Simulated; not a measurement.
One structure, 3 elements: W2F3, W2Cl3, W2Br3

Plane-wave DFT with scalar-relativistic PAW potentials, cutoff 420 eV, Γ-centred meshes chosen by cell and gap, Gaussian smearing with energies taken to zero width. Every cell was relaxed (cell and atoms) in a run of its own, within the symmetry of its start. Functional: PBE.

All members share space group Pn-3m and the same sites; only the element on one set of sites changes (F, Cl, Br). Members needn't be the stable form of their composition. Energies over the elements, where given, are against the elements' standard states in the same functional (H₂, N₂, O₂ and halogens uncorrected, Hg as a solid). The first member:

Space group Pn-3m:1 (No. 224). a = 5.074 Å, b = 5.074 Å, c = 5.074 Å, α = 90.00°, β = 90.00°, γ = 90.00°
| atom | site | symmetry | x | y | z |
| --- | --- | --- | --- | --- | --- |
| W | 4b | .-3m | 0.2500 | 0.2500 | 0.2500 |
| F | 6d | -42.m | 0.0000 | 0.5000 | 0.5000 |

```csv
compound,V (Å³/atom),a (Å),energy over elements (eV/atom),largest moment (μB)
W2F3,13.06,5.074,0.202,0.29
W2Br3,23.39,6.162,1.389,1.01
```

Question: Predict the member with Cl.

Answer: V (Å³/atom) 18.85, a (Å) 5.734, energy over elements (eV/atom) 0.982, largest moment (μB) no spin. Interpolating linearly in period between F and Br would give 18.23 Å³/atom (3.3 % too small), with 0.796 eV/atom over the elements. Over the whole series the volume grows at each step down the group; all are metallic on the mesh; none is bound against its elements in this structure, and F comes closest.

Spin-orbit coupling is left out, which matters for the bands of heavy elements. Magnetic cells started from one order each; another order can shift an energy by tens of meV per atom.

Timing: 7 timed runs behind this took 3.5 s to 2.2 min of wall time each (median 11 s), on one thread of various Arm Neoverse and Intel Xeon processors (where recorded). Launch command of the longest: `dft run input.yaml --threads 1 --pin off --max-ram 2560MiB --backend cpu --events-out ev --progress --plain --runs-dir out`. Some hosts were shared, so the times are rough. The program was a development build.
